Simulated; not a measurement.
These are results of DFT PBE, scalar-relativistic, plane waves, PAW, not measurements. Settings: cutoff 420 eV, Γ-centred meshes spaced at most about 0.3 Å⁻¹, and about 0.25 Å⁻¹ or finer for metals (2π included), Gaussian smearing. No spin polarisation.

All energies are static (0 K, no zero-point motion).

Compare these two cells of Si3B, each relaxed at this level.

1.

```
CELL_PARAMETERS angstrom
5.08605 0.00000 0.00000
1.44454 4.98625 0.00000
2.27730 -0.37268 4.67314
ATOMIC_POSITIONS crystal
Si 0.52398 0.65832 0.38381
Si 0.78621 0.20676 0.48154
Si 0.51282 0.89574 0.77124
Si 0.85618 0.38841 0.87181
Si 0.04129 0.68453 0.05605
Si 0.33895 0.11275 0.24286
B 0.05066 0.07318 0.04901
B 0.38990 0.48031 0.14368
```

2.

```
CELL_PARAMETERS angstrom
1.77264 1.02343 12.16382
-1.77264 1.02343 12.16382
0.00000 -2.04687 12.16382
ATOMIC_POSITIONS crystal
Si 0.29289 0.29289 0.29289
Si 0.77239 0.77239 0.77239
Si 0.46785 0.46785 0.46785
Si 0.22761 0.22761 0.22761
Si 0.53215 0.53215 0.53215
Si 0.70711 0.70711 0.70711
B 0.97693 0.97693 0.97693
B 0.02307 0.02307 0.02307
```

Problem. Which would you expect to be lower, and how large is the difference?

Solution. Cell 2 is lower, by 96 meV/atom. Cell 1 has space group P1 (No. 1), 14.8 Å³/atom and no gap on its mesh; cell 2 has Si and B ordered on diamond sites, space group R-3m (No. 166), 16.6 Å³/atom and no gap. Counting Si atoms around B (those within 1.25 times the shortest such distance or 1.15 times the sum of covalent radii; a slash parts the counts of unlike sites), cell 1 has B 4/5 and cell 2 has B 3. Cell 1 holds Si–Si bonds in all directions (shortest 2.39 Å); cell 2 holds Si–Si nets (shortest 2.30 Å) and B–B pairs (shortest 1.68 Å). The lower one is the more open, so pressure narrows the difference. Even the lower one lies +0.30 eV/atom against the reference forms of the elements (uncorrected), so neither is stable at this level. Origin: cell 1, invented, then shaken at random and relaxed again; cell 2, invented. The lowest form computed isn't among them: it has Si and B ordered on diamond sites, space group Pmmn (No. 59), 16.2 Å³/atom and lies 136 meV/atom below the best shown.

Cells relaxed within their symmetry can be saddle points. Some candidate types were left out of the draw beforehand, so a known form may be missing.

The ordering favours a tetrahedral network over denser packing, even though boron brings too few electrons to fill all the bonding states of a diamond-type framework. The resulting holes at the top of the valence band account for the missing gap in cell 2. Cell 1 gives boron more silicon neighbours, but this probably spreads the bonding electrons over more and weaker contacts, and the gain in density doesn't make up for the loss of directional sp³ bonds.

The diamond topology alone doesn't settle the energy, however: the Pmmn ordering gains 136 meV/atom over cell 2, more than the 96 meV/atom that separates the two cells shown. A likely reason is that stacking boron and silicon in separate layers forces atoms of very different size to share one in-plane lattice, though the energies don't separate this strain from the cost of pairing boron atoms. Even the Pmmn form remains above the elements, in keeping with boron's limited solubility in silicon and its preference for icosahedral frameworks in boron-rich silicides.
